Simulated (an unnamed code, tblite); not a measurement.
LaBi: GFN2-xTB, run from Python

These are simulated results from tblite 0.8.0, not measurements. The cell was built from a prototype and was relaxed with r2SCAN in plane waves (unnamed code). Not every such cell is a known phase. All runs are without spin polarisation.

Space group Pm-3m (No. 221), cubic; conventional cell a = 4.049 Å, 33.18 Å³ an atom. La has 8 Bi at 3.51 Å; Bi has 8 La at 3.51 Å.

tblite solves periodic systems at the zone centre alone, so the script builds a cluster of 2×2×2 conventional cells (16 atoms), which folds in a coarse mesh of k points.

run.py reads:

```python
import json
from ase import Atoms
from ase.build import make_supercell
from ase.units import Bohr, GPa, Hartree
from tblite.interface import Calculator

atoms = Atoms(['La', 'Bi'],
              cell=[[4.04862086, 0.0, 0.0], [0.0, 4.04862086, 0.0], [0.0, 0.0, 4.04862086]],
              scaled_positions=[[0.0, 0.0, 0.0], [0.5, 0.5, 0.5]],
              pbc=True)
cluster = make_supercell(atoms, [[2, 0, 0], [0, 2, 0], [0, 0, 2]])
calc = Calculator('GFN2-xTB', cluster.numbers, cluster.positions / Bohr, lattice=cluster.cell[:] / Bohr, periodic=cluster.pbc)
calc.set('temperature', 0.02 / Hartree)
calc.set('max-iter', 150)
res = calc.singlepoint()
levels = res.get('orbital-energies') * Hartree
nv = round(res.get('orbital-occupations').sum() / 2)
cells = len(cluster) // len(atoms)
out = {'energy_per_cell': res.get('energy') * Hartree / cells, 'homo': levels[nv - 1], 'lumo': levels[nv],
       'stress': (-res.get('virial') * Hartree / cluster.get_volume() / GPa).tolist(), 'charges': res.get('charges')[:len(atoms)].tolist(), 'electrons': 2 * nv / cells}
json.dump(out, open('results.json', 'w'))
for key, value in out.items():
    print(key, value)
```

Command: `python run.py`.

Output:

```
------------------------------------------------------------
  cycle        total energy    energy error   density error
------------------------------------------------------------
      1     -26.88651927678  -2.6934058E+01   5.2080152E-01
      2     -21.38468156637   5.5018377E+00   6.7594824E-01
      3     -27.78630255858  -6.4016210E+00   2.9522152E-01
      4     -28.42320957998  -6.3690702E-01   5.0094161E-02
      5     -22.54621856427   5.8769910E+00   5.7098302E-01
      6     -26.94489199432  -4.3986734E+00   3.1246060E-01
      7     -28.15701273365  -1.2121207E+00   1.4342829E-01
      8     -28.21384779967  -5.6835066E-02   1.1719485E-01
      9     -28.12651738735   8.7330412E-02   1.4510050E-01
     10     -28.09487775375   3.1639634E-02   1.5196075E-01
     11     -27.99450771161   1.0037004E-01   1.7178456E-01
     12     -27.95482820916   3.9679502E-02   1.6894827E-01
     13     -28.32668723735  -3.7185903E-01   8.5800380E-02
     14     -28.32057259141   6.1146459E-03   8.2669779E-02
     15     -27.92677520064   3.9379739E-01   1.6750363E-01
     16     -28.18257911786  -2.5580392E-01   1.2697953E-01
     17     -28.38914215690  -2.0656304E-01   5.6478917E-02
     18     -28.33809267484   5.1049482E-02   8.3677384E-02
     19     -28.34024808421  -2.1554094E-03   8.1363760E-02
     20     -28.43011216848  -8.9864084E-02   1.6727937E-02
     21     -28.42831533434   1.7968341E-03   1.9883461E-02
     22     -28.42958528892  -1.2699546E-03   1.7091273E-02
     23     -28.42890702675   6.7826217E-04   1.8524980E-02
     24     -28.42887183952   3.5187230E-05   1.8358206E-02
     25     -28.43034382803  -1.4719885E-03   1.5033268E-02
     26     -28.43184022722  -1.4963992E-03   1.0188529E-02
     27     -28.43128232404   5.5790318E-04   1.1778820E-02
     28     -28.43181326825  -5.3094421E-04   9.5173494E-03
     29     -28.43078129915   1.0319691E-03   1.1954155E-02
     30     -28.43237354627  -1.5922471E-03   7.6528820E-03
     31     -28.43233726827   3.6278004E-05   7.7850534E-03
     32     -28.43241570782  -7.8439547E-05   7.3553016E-03
     33     -28.43196607769   4.4963012E-04   8.6685999E-03
     34     -28.43191270505   5.3372648E-05   8.8249349E-03
     35     -28.43198733321  -7.4628164E-05   8.5775340E-03
     36     -28.43192853924   5.8793969E-05   8.7486751E-03
     37     -28.43206883434  -1.4029510E-04   8.1703121E-03
     38     -28.43197036512   9.8469225E-05   8.4779446E-03
     39     -28.43185919733   1.1116779E-04   8.7833386E-03
     40     -28.43204650764  -1.8731032E-04   8.2729418E-03
     41     -28.43205602959  -9.5219488E-06   8.2436996E-03
     42     -28.43239365061  -3.3762101E-04   7.1253970E-03
     43     -28.43239037617   3.2744420E-06   7.1360774E-03
     44     -28.43243620105  -4.5824884E-05   6.9705673E-03
     45     -28.43243751863  -1.3175825E-06   6.9663613E-03
     46     -28.43253932357  -1.0180493E-04   6.5779309E-03
     47     -28.43261401569  -7.4692122E-05   6.2718090E-03
     48     -28.43266242419  -4.8408502E-05   6.0701474E-03
     49     -28.43290586680  -2.4344261E-04   4.8985947E-03
     50     -28.43315968916  -2.5382236E-04   3.3505641E-03
     51     -28.43315773578   1.9533810E-06   3.3652863E-03
     52     -28.43324721759  -8.9481808E-05   2.6420084E-03
     53     -28.43324623750   9.8008969E-07   2.6498449E-03
     54     -28.43330762016  -6.1382659E-05   2.0798366E-03
     55     -28.43330874609  -1.1259365E-06   2.0622756E-03
     56     -28.43333030930  -2.1563209E-05   1.9047819E-03
     57     -28.43333026969   3.9613084E-08   1.9056268E-03
     58     -28.43333901897  -8.7492825E-06   1.8019177E-03
     59     -28.43333833556   6.8341533E-07   1.8285629E-03
     60     -28.43333556897   2.7665892E-06   1.9036584E-03
     61     -28.43333415023   1.4187364E-06   1.9317451E-03
     62     -28.43333501984  -8.6961265E-07   1.9174647E-03
     63     -28.43333379249   1.2273558E-06   1.9399188E-03
     64     -28.43333631440  -2.5219130E-06   1.8967341E-03
     65     -28.43334039012  -4.0757189E-06   1.8163860E-03
     66     -28.43334039027  -1.5246826E-10   1.8163828E-03
     67     -28.43334248757  -2.0973038E-06   1.7716024E-03
     68     -28.43334384957  -1.3619989E-06   1.7417016E-03
     69     -28.43334326494   5.8463619E-07   1.7544248E-03
     70     -28.43334580190  -2.5369596E-06   1.6990216E-03
     71     -28.43334632438  -5.2248499E-07   1.6877566E-03
     72     -28.43335086587  -4.5414907E-06   1.5813357E-03
     73     -28.43335321740  -2.3515230E-06   1.5262711E-03
     74     -28.43335581038  -2.5929883E-06   1.4584178E-03
     75     -28.43335880184  -2.9914573E-06   1.3801001E-03
     76     -28.43335856723   2.3461189E-07   1.3882174E-03
     77     -28.43336018966  -1.6224291E-06   1.3385512E-03
     78     -28.43336019215  -2.4924844E-09   1.3384542E-03
     79     -28.43336176693  -1.5747761E-06   1.2837784E-03
     80     -28.43336174639   2.0536689E-08   1.2846142E-03
     81     -28.43336244623  -6.9984024E-07   1.2608155E-03
     82     -28.43336264416  -1.9792573E-07   1.2532966E-03
     83     -28.43336576949  -3.1253364E-06   1.1383963E-03
     84     -28.43336767640  -1.9069111E-06   1.0721804E-03
     85     -28.43336909506  -1.4186549E-06   1.0026844E-03
     86     -28.43337508860  -5.9935364E-06   7.1999523E-04
     87     -28.43337532869  -2.4009711E-07   7.0948042E-04
     88     -28.43337909890  -3.7702091E-06   4.5205307E-04
     89     -28.43338093732  -1.8384189E-06   2.7191876E-04
     90     -28.43338095335  -1.6034363E-08   2.6691793E-04
     91     -28.43338153269  -5.7934032E-07   1.7860638E-04
     92     -28.43338154363  -1.0939765E-08   1.6954239E-04
     93     -28.43338181989  -2.7625196E-07   1.0121401E-04
     94     -28.43338181575   4.1377852E-09   1.0033926E-04
     95     -28.43338193422  -1.1847558E-07   5.6224880E-05
     96     -28.43338193600  -1.7729818E-09   5.5508914E-05
     97     -28.43338194221  -6.2118310E-09   5.3741510E-05
     98     -28.43338194200   2.0574831E-10   5.3872622E-05
     99     -28.43338194149   5.1281290E-10   5.4500519E-05
    100     -28.43338193971   1.7781474E-09   5.5763766E-05
    101     -28.43338194252  -2.8110030E-09   5.4106303E-05
    102     -28.43338194688  -4.3536659E-09   5.0553246E-05
    103     -28.43338195394  -7.0615407E-09   4.5874771E-05
    104     -28.43338195415  -2.1473667E-10   4.5449693E-05
    105     -28.43338196731  -1.3156196E-08   3.5237346E-05
    106     -28.43338196845  -1.1388224E-09   3.3944584E-05
    107     -28.43338196778   6.6359718E-10   3.4594036E-05
    108     -28.43338196817  -3.8093972E-10   3.4182222E-05
    109     -28.43338196815   2.0509816E-11   3.3631600E-05
    110     -28.43338197453  -6.3884293E-09   2.7548022E-05
    111     -28.43338197618  -1.6428814E-09   2.5782252E-05
    112     -28.43338197896  -2.7788083E-09   2.1699018E-05
    113     -28.43338198299  -4.0375738E-09   1.3833256E-05
------------------------------------------------------------

energy_per_cell -96.71396663968865
homo -7.087518511963812
lumo -7.087518055582757
stress [[5.042318007412806, -1.16177133873852e-06, -1.1618734532303866e-06], [-1.1617713397601809e-06, 5.042317919118831, -1.161693217218329e-06], [-1.1618734530577708e-06, -1.1616932169804898e-06, 5.0423183900953905]]
charges [-0.1988927692519722, 0.19892264362772405]
electrons 8.0
```

The cycle table is in hartree for the whole cluster, and the lines after it are in eV (the energy for one cell). The printed stress is in GPa and positive in compression, and the pressure is its mean diagonal.

GFN2-xTB gives no gap at the points read. On the same cell, plane-wave PBE (unnamed code, 6×6×6 k points and the special points) gives no gap (an overlap of 0.55 eV at the points read) and r2SCAN no gap (an overlap of 0.35 eV at the points read); on shared hosts these took about 2 and 4.4 core-seconds on the 2-atom cell. Spin-orbit coupling, left out in all these runs, can cut or reorder the gap by tenths of an eV, up to about 1 eV with Pb or Bi.

The same script was run on cells scaled at fixed shape and fractional coordinates:

| volume (Å³/atom) | energy (meV/atom) | pressure (GPa, positive in compression) | gap (eV) |
| --- | --- | --- | --- |
| 29.20 | 213.7 | 12.91 | 0.00 |
| 31.19 | 84.4 | 8.25 | 0.00 |
| 33.18 | 0.0 | 5.04 | 0.00 |
| 35.17 | -50.5 | 3.36 | 0.00 |
| 37.16 | -90.3 | 3.00 | 0.00 |

The minimum lies beyond the largest of these volumes.

xTB was fitted mostly to molecules, and a small cluster samples few k points, so gaps, pressures and kinks along a curve can be far from a solid's.

Spin-orbit coupling is left out; in compounds of Pb, Bi, Tl or Hg it can lower a gap by up to about 1 eV, split its edges or invert the bands.
